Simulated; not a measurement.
**Relaxing iron (omega (AlB2-type))**

These are results of an electronic-structure code, DFT, PBEsol, plane waves (420 eV) with PAW, scalar-relativistic, not measurements. (PAW data from PBE, frozen cores regenerated.)

k-point mesh 9×9×13, Fermi-Dirac smearing 0.1 eV, no spin polarisation. Cell and atoms relax.

Starting structure:

```yaml
crystal:
  lattice:
    - [4.052459318, 0.0, 0.0]
    - [-2.026229659, 3.5095327172, 0.0]
    - [0.0, 0.0, 2.4841575619]
  atoms:
    - { symbol: Fe, position: [0.0, 0.0, 0.0] }
    - { symbol: Fe, position: [0.3333333333, 0.6666666667, 0.5] }
    - { symbol: Fe, position: [0.6666666667, 0.3333333333, 0.5] }
hamiltonian:
  xc: pbesol
  pseudopotentials:
    kind: paw
    paw:
      Fe: "pseudopotentials/Fe.paw"
basis:
  ecutwfc: 420
  fft_grid_basis: typed
kpoints:
  mp_grid: { grid: [9, 9, 13], shift: [0, 0, 0] }
magnetization:
  spin_polarized: false
scf:
  occupations: { method: fermi_dirac, width: 0.1 }
relax:
  max_steps: 60
  f_tol: 0.01
  cell: {}
output:
  write_density: true
  write_potential: true
  elf: true
  volumetric_format: npy
```

What cell does the relaxation end in?

P6/mmm with a = 3.809 Å, c = 2.393 Å (c/a = 0.628); 10.03 Å³ per atom against 11.78 at the start (-14.9 %).

How much energy does the relaxation gain?

224.2 meV per atom.

Spin polarisation is off here; a magnetic state may lie lower.

Timing: the PBEsol relaxation behind this (3 atoms in its input) took 20 s on 2 threads of Intel Xeon Platinum 8488C (Sapphire Rapids). Command: `dft run input.yaml --threads 2 --pin off --max-ram 5120MiB --backend cpu --events-out ev --progress --plain --runs-dir out`. The host was shared, so the time is rough. The program was a development build.
